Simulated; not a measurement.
Relaxed free-standing sheet of MgI2 (a trial structure of the 1H type):

```
CELL_PARAMETERS angstrom
4.03902 0.00000 0.00000
-2.01951 3.49790 0.00000
0.00000 0.00000 32.00000
ATOMIC_POSITIONS crystal
Mg 0.00000 0.00000 0.50000
I 0.33333 0.66667 0.55762
I 0.33333 0.66667 0.44238
```

The calculation used an electronic-structure code, DFT PBE+D3(BJ), scalar-relativistic, plane waves, PAW. Settings: cutoff 420 eV, Γ-centred mesh 6×6×1 on the computed 3-atom cell, Gaussian smearing of 0.02 eV; no spin polarisation. The sheet is isolated along c (Coulomb cut-off).

| Property | Result |
| --- | --- |
| Band gap on the sampled k points | 2.92 eV |
| Least direct gap | 3.12 eV |
| Ionisation potential from the Kohn-Sham band edge | 6.02 eV |
| Electron affinity from the Kohn-Sham band edge | 3.10 eV |
| Bader charges (e) | Mg1 1.62, I2 -0.81, I3 -0.81 |

Spin-orbit coupling is left out, which matters for the bands of heavy elements.

The PBE+D3(BJ) single point behind this (3 atoms in its input) took 1.8 min on one thread (processor not recorded). The program was a development build.
